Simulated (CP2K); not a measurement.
Wanted: the native input for a CP2K 2026.2 run.

```yaml
Task: single point
Functional: PBE
Potentials_or_basis: POTENTIAL_UZH Al GTH-PBE-q3, Cu GTH-PBE-q11; TZV2P-MOLOPT-PBE-GTH basis
Density_cutoff: 6123 eV
k_mesh: 10 × 10 × 10
Occupations: fermi-dirac, width 0.05 eV
Spin: no spin polarisation
SCF_solver: diagonalisation with k points
Quickstep_method: GPW
EPS_DEFAULT: 1.0E-9
EPS_SCF: 1.0E-6
MAX_SCF: 100
SCF_GUESS: ATOMIC
k_points_reduced_by_the_point_group: yes
Mesh_centred_on_Gamma: yes
CHOLESKY: OFF
EPS_EIGVAL: 1.0E-7
MIXING_METHOD: BROYDEN_MIXING
MIXING_ALPHA: 0.4
NBUFFER: 8
NGRIDS: 5
Basis_sets: Al TZV2P-MOLOPT-PBE-GTH-q3, Cu TZV2P-MOLOPT-PBE-GTH-q11
Potentials: Al GTH-PBE-q3 of POTENTIAL_UZH, Cu GTH-PBE-q11 of POTENTIAL_UZH
ADDED_MOS: "[13]"
REL_CUTOFF_Ry: 60 Ry
MIXING_BETA_1/bohr: 1.5 1/bohr
CUTOFF_of_the_grids: 450 Ry
```

Crystal: AlCu.

```
Al Cu
1.0
     3.19155    0.00000    0.00000
     1.59578    2.76396    0.00000
     1.59578    0.92132    2.60589
Al Cu
1 1
Direct
  0.75000 0.75000 0.75000
  0.00000 0.00000 0.00000
```

The cell was built by a generator and needn't be a form met in nature.

The input as run:

alcu_scf.inp

```
&GLOBAL
  PROJECT alcu_scf
  RUN_TYPE ENERGY_FORCE
  PRINT_LEVEL LOW
&END GLOBAL
&FORCE_EVAL
  METHOD QS
  STRESS_TENSOR ANALYTICAL
  &DFT
    BASIS_SET_FILE_NAME BASIS_MOLOPT_UZH
    POTENTIAL_FILE_NAME POTENTIAL_UZH
    &MGRID
      CUTOFF 450
      REL_CUTOFF 60
      NGRIDS 5
    &END MGRID
    &QS
      METHOD GPW
      EPS_DEFAULT 1.0E-9
    &END QS
    &KPOINTS
      SCHEME MONKHORST-PACK 10 10 10
      GAMMA_CENTERED T
      SYMMETRY T
      SYMMETRY_BACKEND SPGLIB
    &END KPOINTS
    &SCF
      SCF_GUESS ATOMIC
      EPS_SCF 1.0E-6
      MAX_SCF 100
      ADDED_MOS 13
      CHOLESKY OFF
      EPS_EIGVAL 1.0E-7
      &DIAGONALIZATION ON
        ALGORITHM STANDARD
      &END DIAGONALIZATION
      &MIXING ON
        METHOD BROYDEN_MIXING
        ALPHA 0.4
        BETA 1.5
        NBUFFER 8
      &END MIXING
      &SMEAR ON
        METHOD FERMI_DIRAC
        ELECTRONIC_TEMPERATURE [K] 580.226
      &END SMEAR
    &END SCF
    &XC
      &XC_FUNCTIONAL PBE
      &END XC_FUNCTIONAL
    &END XC
    &PRINT
      &KPOINTS ON
      &END KPOINTS
      &MULLIKEN ON
      &END MULLIKEN
      &MO ON
        ENERGIES T
        OCCUPATION_NUMBERS T
        &EACH
          QS_SCF 0
        &END EACH
        ADD_LAST NUMERIC
      &END MO
    &END PRINT
  &END DFT
  &SUBSYS
    &CELL
      ABC 3.1915508945 3.1915508945 3.1915508945
      ALPHA_BETA_GAMMA 60.0000000009 60.0000000005 60.0000000007
      PERIODIC XYZ
    &END CELL
    &COORD
      SCALED
      Al  0.7500000000 0.7500000000 0.7500000000
      Cu  0.0000000000 0.0000000000 0.0000000000
    &END COORD
    &KIND Al
      BASIS_SET TZV2P-MOLOPT-PBE-GTH-q3
      POTENTIAL GTH-PBE-q3
    &END KIND
    &KIND Cu
      BASIS_SET TZV2P-MOLOPT-PBE-GTH-q11
      POTENTIAL GTH-PBE-q11
    &END KIND
    &PRINT
      &ATOMIC_COORDINATES ON
      &END ATOMIC_COORDINATES
      &CELL ON
      &END CELL
    &END PRINT
  &END SUBSYS
  &PRINT
    &FORCES ON
    &END FORCES
    &STRESS_TENSOR ON
    &END STRESS_TENSOR
  &END PRINT
&END FORCE_EVAL
```

Potentials or basis: POTENTIAL_UZH Al GTH-PBE-q3, Cu GTH-PBE-q11; TZV2P-MOLOPT-PBE-GTH basis.

Command:

```bash
$ OMP_NUM_THREADS=1 cp2k.psmp -i alcu_scf.inp -o alcu_scf.out
```

Results of the run:

```yaml
Pressure: 113.2 GPa
Band_gap_on_the_k_mesh: none (metal or under the smearing width)
Mulliken_charges: Al +0.68; Cu -0.68 e
```

Caveat: Mulliken charges move with the basis; the pressure on the cell as given is tens of GPa; the basis of atomic orbitals isn't converged, which shifts pressures, moduli and gaps.

It took 4.3 min on 1 thread of Arm Neoverse V1, with other jobs on the host, peak memory 0.49 GiB.
